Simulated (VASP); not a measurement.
**GeSi in VASP: one cell, several levels of theory**

Aim: gap, levels, forces and stress of GeSi (zincblende), under +2.0 % equal strain in all directions at fixed geometry. Runs: PBE, r2SCAN. The results are then set beside those of the unnamed code for the same cell. This is a trial cell built on a prototype, not taken from a measured structure, and it needn't be the compound's ground state.

The runs shown are made with VASP 6.6.1. PAW datasets, plane waves. The structure was generated, not taken from experiment, and needn't be the ground state; spin polarisation is off.

### Step 1. The system as given

The cell comes from an earlier relaxation with r2SCAN in another program.

It is cubic, F-43m (No. 216); conventional cell a = 5.656 Å, 22.61 Å³ an atom. Around Ge lie 4 Si at 2.45 Å; around Si lie 4 Ge at 2.45 Å.

As a file:

```
CELL_PARAMETERS angstrom
0.00000 2.82778 2.82778
2.82778 0.00000 2.82778
2.82778 2.82778 0.00000
ATOMIC_POSITIONS crystal
Ge 0.00000 0.00000 0.00000
Si 0.25000 0.25000 0.25000
```

### Step 2. Single point with PBE

INCAR reads:

```
ENCUT = 520.000000
SIGMA = 0.020000
EDIFF = 1.00e-07
GGA = PE
PREC = Accurate
IBRION = -1
ISIF = 2
ISMEAR = -1
NBANDS = 16
NELM = 120
NSW = 0
LASPH = .TRUE.
LCHARG = .FALSE.
LWAVE = .FALSE.
LREAL = .FALSE.
```

KPOINTS reads:

```
KPOINTS created by Atomic Simulation Environment
0
Gamma
8 8 8
0 0 0
```

KPOINTS_OPT reads:

```
special points
7
Reciprocal
0.0000000000 0.0000000000 0.0000000000 1
-0.5000000000 -0.5000000000 0.0000000000 1
-0.3750000000 -0.3750000000 0.2500000000 1
-0.3750000000 0.0000000000 0.3750000000 1
0.0000000000 0.0000000000 0.5000000000 1
-0.5000000000 -0.2500000000 0.2500000000 1
0.0000000000 0.4166670000 0.4166670000 1
```

POSCAR reads:

```
Ge Si
 1.0000000000000000
     0.0000000000000000    2.8277779008000001    2.8277779008000001
     2.8277779008000001    0.0000000000000000    2.8277779008000001
     2.8277779008000001    2.8277779008000001    0.0000000000000000
 Ge  Si
   1   1
Cartesian
  0.0000000000000000  0.0000000000000000  0.0000000000000000
  1.4138889504000001  1.4138889504000001  1.4138889504000001
```

Potentials: the recommended PBE PAW datasets, 18 valence electrons in the neutral cell.

Launch:

```bash
mpirun -np 1 vasp_std
```

Standard output, without the iteration lines:

```text
POSCAR found type information on POSCAR GeSi
 POSCAR found :  2 types and       2 ions
 LDA part: xc-table for (Slater+PW92), standard interpolation
 POSCAR, INCAR and KPOINTS ok, starting setup
 FFT: planning ... GRIDC
 FFT: planning ... GRID_SOFT
 FFT: planning ... GRID
 WAVECAR not read
 entering main loop
 Start KPOINTS_OPT (optional k-point list driver)
k-point batch [1-7\7]
```

OSZICAR:

```text
N       E                     dE             d eps       ncg     rms          rms(c)
DAV:   1     0.907756242276E+02    0.90776E+02   -0.91811E+03  1000   0.222E+03
DAV:   2     0.124824015023E+01   -0.89527E+02   -0.85838E+02  1056   0.459E+02
DAV:   3    -0.970246761181E+01   -0.10951E+02   -0.10923E+02  1144   0.896E+01
DAV:   4    -0.997519617665E+01   -0.27273E+00   -0.27269E+00  1128   0.144E+01
DAV:   5    -0.998099821678E+01   -0.58020E-02   -0.58019E-02  1168   0.248E+00    0.370E+00
DAV:   6    -0.991137385005E+01    0.69624E-01   -0.27706E-02  1208   0.149E+00    0.222E+00
DAV:   7    -0.987635344520E+01    0.35020E-01   -0.58157E-02  1128   0.181E+00    0.142E-01
DAV:   8    -0.987753689334E+01   -0.11834E-02   -0.37370E-03  1112   0.564E-01    0.759E-02
DAV:   9    -0.987798928066E+01   -0.45239E-03   -0.51115E-04  1096   0.201E-01    0.394E-02
DAV:  10    -0.987800965769E+01   -0.20377E-04   -0.23958E-05  1256   0.389E-02    0.176E-02
DAV:  11    -0.987801382577E+01   -0.41681E-05   -0.94777E-06  1064   0.433E-02    0.245E-03
DAV:  12    -0.987801385847E+01   -0.32696E-07   -0.76718E-07  1304   0.158E-02
   1 F= -.98780139E+01 E0= -.98780139E+01  d E =-.621982E-09
       N       E                     dE             ncg
DAV:   1    -0.969942297233E+01   -0.44204E+04      232
DAV:   2    -0.612144632554E+03   -0.60245E+03      240
DAV:   3    -0.687615015389E+03   -0.75470E+02      280
DAV:   4    -0.689427160575E+03   -0.18121E+01      288
DAV:   5    -0.689462762637E+03   -0.35602E-01      304
DAV:   6    -0.689464052368E+03   -0.12897E-02      304
DAV:   7    -0.689464113513E+03   -0.61145E-04      288
DAV:   8    -0.689464116150E+03   -0.26368E-05      288
DAV:   9    -0.689464116294E+03   -0.14475E-06      272
DAV:  10    -0.689464116305E+03   -0.10910E-07      240
```

The lines after F= are the extra pass for the points of KPOINTS_OPT, at fixed density; their E is not a total energy.

OUTCAR, selected sections:

```text
k-points           NKPTS =     29   k-points in BZ     NKDIM =     29   number of bands    NBANDS=     16

   NELECT =      18.0000    total number of electrons

   dimension x,y,z NGX =    30 NGY =   30 NGZ =   30
   dimension x,y,z NGXF=    60 NGYF=   60 NGZF=   60

  energy-cutoff  :      520.00
  volume of cell :       45.22
      direct lattice vectors                 reciprocal lattice vectors
     0.000000000  2.827777901  2.827777901    -0.176817281  0.176817281  0.176817281
     2.827777901  0.000000000  2.827777901     0.176817281 -0.176817281  0.176817281
     2.827777901  2.827777901  0.000000000     0.176817281  0.176817281 -0.176817281

 k-points in reciprocal lattice and weights: KPOINTS created by Atomic Simulation Env
   0.00000000  0.00000000  0.00000000       0.002
   0.12500000  0.00000000  0.00000000       0.016
   0.25000000  0.00000000  0.00000000       0.016
   0.37500000  0.00000000  0.00000000       0.016
   0.50000000  0.00000000  0.00000000       0.008
   0.12500000  0.12500000  0.00000000       0.012
   0.25000000  0.12500000  0.00000000       0.047
   0.37500000  0.12500000  0.00000000       0.047
[... 21 more k-points ...]

 E-fermi :   5.1476

 k-point     1 :       0.0000    0.0000    0.0000
  band No.  band energies     occupation
      1     -19.4970      2.00000
      2     -19.4970      2.00000
      3     -19.4970      2.00000
      4     -19.4736      2.00000
      5     -19.4736      2.00000
      6      -7.1549      2.00000
      7       4.8197      2.00000
      8       4.8198      2.00000
      9       4.8198      2.00000
     10       5.8735      0.00000
     11       7.3327      0.00000
     12       7.3327      0.00000
     13       7.3327      0.00000
     14      11.8064      0.00000
     15      13.2429      0.00000
     16      13.2429      0.00000

 k-point     2 :       0.1250    0.0000    0.0000
  band No.  band energies     occupation
      1     -19.4970      2.00000
      2     -19.4963      2.00000
      3     -19.4963      2.00000
      4     -19.4735      2.00000
      5     -19.4735      2.00000
      6      -6.9694      2.00000
      7       2.9006      2.00000
      8       4.5268      2.00000
      9       4.5268      2.00000
     10       6.4026      0.00000
     11       7.7421      0.00000
     12       7.7422      0.00000
     13       8.4030      0.00000
     14      12.6083      0.00000
     15      12.6609      0.00000
     16      12.6609      0.00000

 k-point     3 :       0.2500    0.0000    0.0000
  band No.  band energies     occupation
      1     -19.4969      2.00000
      2     -19.4947      2.00000
      3     -19.4947      2.00000
      4     -19.4733      2.00000
      5     -19.4733      2.00000
      6      -6.4320      2.00000
      7       0.6303      2.00000
      8       4.0416      2.00000
      9       4.0416      2.00000
     10       5.9850      0.00000
     11       8.3129      0.00000
     12       8.3129      0.00000
     13      10.6007      0.00000
     14      12.5003      0.00000
     15      12.5003      0.00000
     16      13.1605      0.00000

 k-point     4 :       0.3750    0.0000    0.0000
  band No.  band energies     occupation
      1     -19.4969      2.00000
      2     -19.4934      2.00000
      3     -19.4934      2.00000
      4     -19.4729      2.00000
      5     -19.4729      2.00000
      6      -5.6462      2.00000
      7      -1.2501      2.00000
      8       3.6971      2.00000
      9       3.6971      2.00000
     10       5.6271      0.00000
     11       8.4098      0.00000
     12       8.4098      0.00000
     13      12.2242      0.00000
     14      13.3514      0.00000
     15      13.6560      0.00000
     16      13.6560      0.00000

 k-point     5 :       0.5000    0.0000    0.0000
  band No.  band energies     occupation
      1     -19.4970      2.00000
      2     -19.4929      2.00000
      3     -19.4929      2.00000
      4     -19.4726      2.00000
      5     -19.4726      2.00000
      6      -5.1241      2.00000
      7      -2.1440      2.00000
      8       3.5775      2.00000
      9       3.5775      2.00000
     10       5.4999      0.00000
     11       8.3586      0.00000
     12       8.3586      0.00000
     13      12.1790      0.00000
     14      15.1836      0.00000
     15      15.2769      0.00000
     16      15.2769      0.00000

[... the tables of k-points 6 to 29 left out ...]

  Total       -0.6144276     -0.6144276     -0.6144276      0.0000000      0.0000000     -0.0000000
  in kB      -21.7678424    -21.7678424    -21.7678424      0.0000000      0.0000000     -0.0000000
  external PRESSURE =     -21.7678424 kB  Pullay stress =       0.0000000 kB

 POSITION                                       TOTAL-FORCE (eV/Angst)
 -----------------------------------------------------------------------------------
      0.00000      0.00000      0.00000         0.000000      0.000000      0.000000
      1.41389      1.41389      1.41389        -0.000000     -0.000000     -0.000000
 -----------------------------------------------------------------------------------
    total drift:                                0.000001      0.000001      0.000001

  FREE ENERGIE OF THE ION-ELECTRON SYSTEM (eV)
  ---------------------------------------------------
  free  energy   TOTEN  =        -9.8780138585 eV

  energy  without entropy=       -9.8780138578  energy(sigma->0) =       -9.87801386
```

Hardware: 1 MPI rank of Intel Xeon Platinum 8488C, shared host.

The levels at the points of KPOINTS_OPT are read from vasprun.xml.

Levels at the named points, in eV from the top of band v (v: the last filled band by count, c: the next):

| point | v−1 | v | c | c+1 |
| --- | --- | --- | --- | --- |
| Γ | 0.00 | 0.00 | 1.05 | 2.51 |
| X | -2.80 | -2.80 | 0.71 | 1.00 |
| U | -4.04 | -2.39 | 1.26 | 4.07 |
| K | -4.04 | -2.39 | 1.26 | 4.07 |
| L | -1.24 | -1.24 | 0.68 | 3.54 |
| W | -3.65 | -3.59 | 4.19 | 4.43 |

PBE gives an indirect gap of 0.65 eV, from Γ to (0.00, 0.42, 0.42); the least direct gap is 1.05 eV. Pressure: -2.18 GPa; the forces vanish within 0.01 eV/Å.

### Step 3. Single point with r2SCAN

INCAR reads:

```
ENCUT = 520.000000
SIGMA = 0.010000
EDIFF = 1.00e-07
ALGO = Normal
METAGGA = R2SCAN
PREC = Accurate
IBRION = -1
ISIF = 2
ISMEAR = 0
NBANDS = 16
NELM = 120
NSW = 0
LASPH = .TRUE.
LCHARG = .FALSE.
LWAVE = .FALSE.
LREAL = .FALSE.
```

KPOINTS is that of step 2.

KPOINTS_OPT is that of step 2.

POSCAR is that of step 2.

Launch:

```bash
mpirun -np 1 vasp_std
```

Standard output, without the iteration lines:

```text
POSCAR found type information on POSCAR GeSi
 POSCAR found :  2 types and       2 ions
 -----------------------------------------------------------------------------
|                                                                             |
|                                                                             |
|     You enforced a specific xc type in the INCAR file but a different       |
|     I HOPE YOU KNOW WHAT YOU ARE DOING!                                     |
|                                                                             |
 -----------------------------------------------------------------------------

 LDA part: xc-table for (None), standard interpolation
 POSCAR, INCAR and KPOINTS ok, starting setup
 FFT: planning ... GRIDC
 FFT: planning ... GRID_SOFT
 FFT: planning ... GRID
 WAVECAR not read
 entering main loop
 Start KPOINTS_OPT (optional k-point list driver)
k-point batch [1-7\7]
```

OSZICAR:

```text
N       E                     dE             d eps       ncg     rms          rms(c)
DAV:   1     0.797383383816E+02    0.79738E+02   -0.94144E+03   984   0.229E+03
DAV:   2    -0.129632851116E+02   -0.92702E+02   -0.88877E+02  1056   0.472E+02
DAV:   3    -0.242273453371E+02   -0.11264E+02   -0.11237E+02  1144   0.920E+01
DAV:   4    -0.245063102532E+02   -0.27896E+00   -0.27893E+00  1136   0.148E+01
DAV:   5    -0.245120294434E+02   -0.57192E-02   -0.57191E-02  1168   0.249E+00    0.439E+00
DAV:   6    -0.225803369083E+02    0.19317E+01   -0.18878E-01  1056   0.667E+00    0.282E+00
DAV:   7    -0.225745617083E+02    0.57752E-02   -0.90006E-02  1128   0.321E+00    0.291E-01
DAV:   8    -0.225737439085E+02    0.81780E-03   -0.50281E-03  1184   0.119E+00    0.213E-01
DAV:   9    -0.225737823114E+02   -0.38403E-04   -0.15377E-03  1184   0.761E-01    0.650E-02
DAV:  10    -0.225738053228E+02   -0.23011E-04   -0.12219E-04  1072   0.102E-01    0.229E-02
DAV:  11    -0.225738075661E+02   -0.22433E-05   -0.10124E-05  1144   0.237E-02    0.901E-03
DAV:  12    -0.225738075930E+02   -0.26876E-07   -0.12766E-06  1168   0.197E-02    0.523E-03
DAV:  13    -0.225738085215E+02   -0.92848E-06   -0.19549E-06  1272   0.271E-02    0.872E-04
DAV:  14    -0.225738085724E+02   -0.50998E-07   -0.78963E-08   744   0.540E-03
   1 F= -.22573809E+02 E0= -.22573809E+02  d E =-.152197E-14
       N       E                     dE             ncg
DAV:   1    -0.610884451515E+02   -0.44718E+04      232
DAV:   2    -0.686384175836E+03   -0.62530E+03      240
DAV:   3    -0.764037173080E+03   -0.77653E+02      288
DAV:   4    -0.765902899887E+03   -0.18657E+01      288
DAV:   5    -0.765939436160E+03   -0.36536E-01      304
DAV:   6    -0.765940736930E+03   -0.13008E-02      296
DAV:   7    -0.765940798642E+03   -0.61712E-04      288
DAV:   8    -0.765940801381E+03   -0.27397E-05      296
DAV:   9    -0.765940801484E+03   -0.10262E-06      240
DAV:  10    -0.765940801493E+03   -0.88389E-08      224
```

Parts of OUTCAR:

```text
k-points           NKPTS =     29   k-points in BZ     NKDIM =     29   number of bands    NBANDS=     16

   NELECT =      18.0000    total number of electrons

   dimension x,y,z NGX =    30 NGY =   30 NGZ =   30
   dimension x,y,z NGXF=    60 NGYF=   60 NGZF=   60

  energy-cutoff  :      520.00
  volume of cell :       45.22
      direct lattice vectors                 reciprocal lattice vectors
     0.000000000  2.827777901  2.827777901    -0.176817281  0.176817281  0.176817281
     2.827777901  0.000000000  2.827777901     0.176817281 -0.176817281  0.176817281
     2.827777901  2.827777901  0.000000000     0.176817281  0.176817281 -0.176817281

 k-points in reciprocal lattice and weights: KPOINTS created by Atomic Simulation Env
   0.00000000  0.00000000  0.00000000       0.002
   0.12500000  0.00000000  0.00000000       0.016
   0.25000000  0.00000000  0.00000000       0.016
   0.37500000  0.00000000  0.00000000       0.016
   0.50000000  0.00000000  0.00000000       0.008
   0.12500000  0.12500000  0.00000000       0.012
   0.25000000  0.12500000  0.00000000       0.047
   0.37500000  0.12500000  0.00000000       0.047
[... 21 more k-points ...]

 E-fermi :   4.7246

 k-point     1 :       0.0000    0.0000    0.0000
  band No.  band energies     occupation
      1     -20.2992      2.00000
      2     -20.2992      2.00000
      3     -20.2992      2.00000
      4     -20.2707      2.00000
      5     -20.2707      2.00000
      6      -7.8369      2.00000
      7       4.6758      2.00000
      8       4.6758      2.00000
      9       4.6758      2.00000
     10       6.1691      0.00000
     11       7.3671      0.00000
     12       7.3672      0.00000
     13       7.3672      0.00000
     14      12.3100      0.00000
     15      13.5423      0.00000
     16      13.5423      0.00000

 k-point     2 :       0.1250    0.0000    0.0000
  band No.  band energies     occupation
      1     -20.2991      2.00000
      2     -20.2984      2.00000
      3     -20.2984      2.00000
      4     -20.2706      2.00000
      5     -20.2706      2.00000
      6      -7.6417      2.00000
      7       2.7466      2.00000
      8       4.3666      2.00000
      9       4.3667      2.00000
     10       6.5712      0.00000
     11       7.8003      0.00000
     12       7.8003      0.00000
     13       8.5982      0.00000
     14      12.9625      0.00000
     15      12.9625      0.00000
     16      13.1118      0.00000

 k-point     3 :       0.2500    0.0000    0.0000
  band No.  band energies     occupation
      1     -20.2991      2.00000
      2     -20.2966      2.00000
      3     -20.2966      2.00000
      4     -20.2704      2.00000
      5     -20.2704      2.00000
      6      -7.0758      2.00000
      7       0.3587      2.00000
      8       3.8523      2.00000
      9       3.8524      2.00000
     10       6.1323      0.00000
     11       8.4090      0.00000
     12       8.4090      0.00000
     13      10.9526      0.00000
     14      12.8123      0.00000
     15      12.8123      0.00000
     16      13.6345      0.00000

 k-point     4 :       0.3750    0.0000    0.0000
  band No.  band energies     occupation
      1     -20.2991      2.00000
      2     -20.2951      2.00000
      3     -20.2950      2.00000
      4     -20.2699      2.00000
      5     -20.2699      2.00000
      6      -6.2481      2.00000
      7      -1.6231      2.00000
      8       3.4860      2.00000
      9       3.4860      2.00000
     10       5.7698      0.00000
     11       8.5188      0.00000
     12       8.5188      0.00000
     13      12.6152      0.00000
     14      13.8656      0.00000
     15      14.0417      0.00000
     16      14.0417      0.00000

 k-point     5 :       0.5000    0.0000    0.0000
  band No.  band energies     occupation
      1     -20.2991      2.00000
      2     -20.2945      2.00000
      3     -20.2945      2.00000
      4     -20.2697      2.00000
      5     -20.2697      2.00000
      6      -5.6976      2.00000
      7      -2.5655      2.00000
      8       3.3585      2.00000
      9       3.3586      2.00000
     10       5.6409      0.00000
     11       8.4676      0.00000
     12       8.4677      0.00000
     13      12.5694      0.00000
     14      15.7258      0.00000
     15      15.7828      0.00000
     16      15.7828      0.00000

[... the tables of k-points 6 to 29 left out ...]

  Total       -1.2514191     -1.2514191     -1.2514191     -0.0000000      0.0000000      0.0000000
  in kB      -44.3350798    -44.3350798    -44.3350798     -0.0000000      0.0000000      0.0000000
  external PRESSURE =     -44.3350798 kB  Pullay stress =       0.0000000 kB

 POSITION                                       TOTAL-FORCE (eV/Angst)
 -----------------------------------------------------------------------------------
      0.00000      0.00000      0.00000         0.000000     -0.000000     -0.000000
      1.41389      1.41389      1.41389        -0.000000      0.000000      0.000000
 -----------------------------------------------------------------------------------
    total drift:                               -0.000018     -0.000018     -0.000018

  FREE ENERGIE OF THE ION-ELECTRON SYSTEM (eV)
  ---------------------------------------------------
  free  energy   TOTEN  =       -22.5738085724 eV

  energy  without entropy=      -22.5738085724  energy(sigma->0) =      -22.57380857
```

Hardware: 1 MPI rank of Intel Xeon Platinum 8488C, shared host.

The levels at the points of KPOINTS_OPT are read from vasprun.xml.

Band energies at the special points (eV, zero at the top of v, the last band that the electrons fill by count):

| point | v−1 | v | c | c+1 |
| --- | --- | --- | --- | --- |
| Γ | 0.00 | 0.00 | 1.49 | 2.69 |
| X | -2.95 | -2.95 | 0.92 | 1.21 |
| U | -4.21 | -2.52 | 1.49 | 4.40 |
| K | -4.21 | -2.52 | 1.49 | 4.40 |
| L | -1.32 | -1.32 | 0.96 | 3.79 |
| W | -3.82 | -3.75 | 4.58 | 4.75 |

The r2SCAN gap is 0.85 eV and indirect (Γ to (0.00, 0.42, 0.42)), with 1.49 eV as the least direct one. Pressure: -4.43 GPa; the forces vanish within 0.01 eV/Å.

### Step 4. Results

```
 level  gap (eV)  pressure (GPa)  unnamed: gap (eV)  unnamed: pressure (GPa)
   PBE      0.65           -2.18              0.65                   -2.09
r2SCAN      0.85           -4.43              0.85                   -4.38
```

**Reading.** The gap runs from 0.65 eV (PBE) to 0.85 eV (r2SCAN). At this one volume the pressure spans -4.4 GPa (r2SCAN) to -2.2 GPa (PBE): PBE wants the largest cell and r2SCAN the smallest. The two programs agree on the gap within 0.01 eV, far less than the spread between functionals. Each program uses its own PAW datasets and cutoff.

Wall-clock times with 2 atoms in the input: PBE single point, 24 s; r2SCAN single point, 78 s. They ran on one MPI rank of Intel Xeon Platinum 8488C. This isn't a like-for-like benchmark. The machines were shared with other jobs, which can slow a run.
